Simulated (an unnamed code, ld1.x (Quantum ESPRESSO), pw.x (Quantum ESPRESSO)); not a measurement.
From atom to crystal: PAW potential for fluorine (F)

F (Z = 9), PAW, made with ld1.x (Quantum ESPRESSO) 7.5 (LDA (PW92), scalar-relativistic). Core [He], reference 2s2 2p5. Waves: 2s (bound): rcut 0.75, rcutus 0.90 bohr; 2s channel at -1.2 Ry: rcut 0.75, rcutus 0.90 bohr; 2p (bound): rcut 1.35, rcutus 1.85 bohr; 2p channel at 3.75 Ry: rcut 1.35, rcutus 1.85 bohr; 3d channel at 0.1 Ry: rcut 1.75, rcutus 1.95 bohr; 3d channel at 1.95 Ry: rcut 1.75, rcutus 1.95 bohr. Local part: all-electron potential smoothed inside 1.80 bohr (lloc = -1). Core correction: a·sin(br)/r model core inside 0.85 bohr. Augmentation charge: GAUSS, radius 0.60 bohr.

Atomic tests: cutoffs needed: 30 Ry and 55 Ry (the cutoffs (Ry, on a coarse ladder) from which the occupation-weighted sum of valence levels, in a spherical-Bessel basis at the reference potential, stays within 10 and 1 mRy of its value at 400 Ry); ghost test: no extra level below or beside the all-electron valence levels (s, p, d, f tested) (spherical-Bessel basis up to 400 Ry, 20 bohr box); largest excitation error: +1463 meV (all-electron minus pseudo) for 2s2 2p1, out of 7 test configurations.

Crystal test: diamond F in pw.x 7.5, no spin, 10³ k-points, Fermi–Dirac smearing 0.01 Ry, cutoffs 70/560 Ry. The lattice is a test structure that the element need not adopt, and mesh and smearing are coarse.

pw.x input:

```
&control
  calculation='scf', prefix='x', pseudo_dir='./', outdir='./tmp', tstress=.true., disk_io='low'
/
&system
  ibrav=0, nat=2, ntyp=1, ecutwfc=70, ecutrho=560, nbnd=15,
  occupations='smearing', smearing='fd', degauss=0.01
/
&electrons
  conv_thr=1e-09, mixing_beta=0.4, electron_maxstep=70
/
ATOMIC_SPECIES
F 1.0 F.UPF
CELL_PARAMETERS angstrom
  0.00000000 2.33524786 2.33524786
  2.33524786 0.00000000 2.33524786
  2.33524786 2.33524786 0.00000000
ATOMIC_POSITIONS crystal
F 0.0000 0.0000 0.0000
F 0.2500 0.2500 0.2500
K_POINTS automatic
10 10 10 0 0 0
```

```bash
pw.x < F.scf.in > F.scf.out
```

Question: How does the run end?

Answer: Failed: no self-consistency to 1e-9 Ry within 70 iterations.  The log shows:

```
     number of Kohn-Sham states=           15
     kinetic-energy cutoff     =      70.0000  Ry
     charge density cutoff     =     560.0000  Ry
     scf convergence threshold =      1.0E-09
     Exchange-correlation= SLA  PW   NOGX NOGC
     number of k points=    47  Fermi-Dirac smearing, width (Ry)=  0.0100
     iteration #  1     ecut=    70.00 Ry     beta= 0.40
     total energy              =    -116.04973567 Ry
     estimated scf accuracy    <       0.01606284 Ry
     iteration #  2     ecut=    70.00 Ry     beta= 0.40
     negative rho (up, down):  3.582E-04 0.000E+00
     total energy              =    -116.05390010 Ry
     estimated scf accuracy    <       0.00334522 Ry
     iteration #  3     ecut=    70.00 Ry     beta= 0.40
     negative rho (up, down):  3.131E-02 0.000E+00
     total energy              =    -116.05655631 Ry
     estimated scf accuracy    <       0.02254592 Ry
     iteration #  4     ecut=    70.00 Ry     beta= 0.40
     negative rho (up, down):  1.429E-01 0.000E+00
     total energy              =    -116.09855869 Ry
     estimated scf accuracy    <       0.24272459 Ry
     [... 62 iterations left out ...]
     iteration # 67     ecut=    70.00 Ry     beta= 0.40
     negative rho (up, down):  2.547E+01 0.000E+00
     total energy              =    -107.48899065 Ry
     estimated scf accuracy    <      29.09453030 Ry
     iteration # 68     ecut=    70.00 Ry     beta= 0.40
     negative rho (up, down):  1.275E+01 0.000E+00
     total energy              =    -119.35414134 Ry
     estimated scf accuracy    <       5.36287827 Ry
     iteration # 69     ecut=    70.00 Ry     beta= 0.40
     negative rho (up, down):  5.887E+00 0.000E+00
     total energy              =    -117.42207442 Ry
     estimated scf accuracy    <       7.47917208 Ry
     iteration # 70     ecut=    70.00 Ry     beta= 0.40
     negative rho (up, down):  5.759E+00 0.000E+00
     total energy              =    -116.88085069 Ry
     estimated scf accuracy    <       6.67230874 Ry
     convergence NOT achieved after  70 iterations: stopping
```
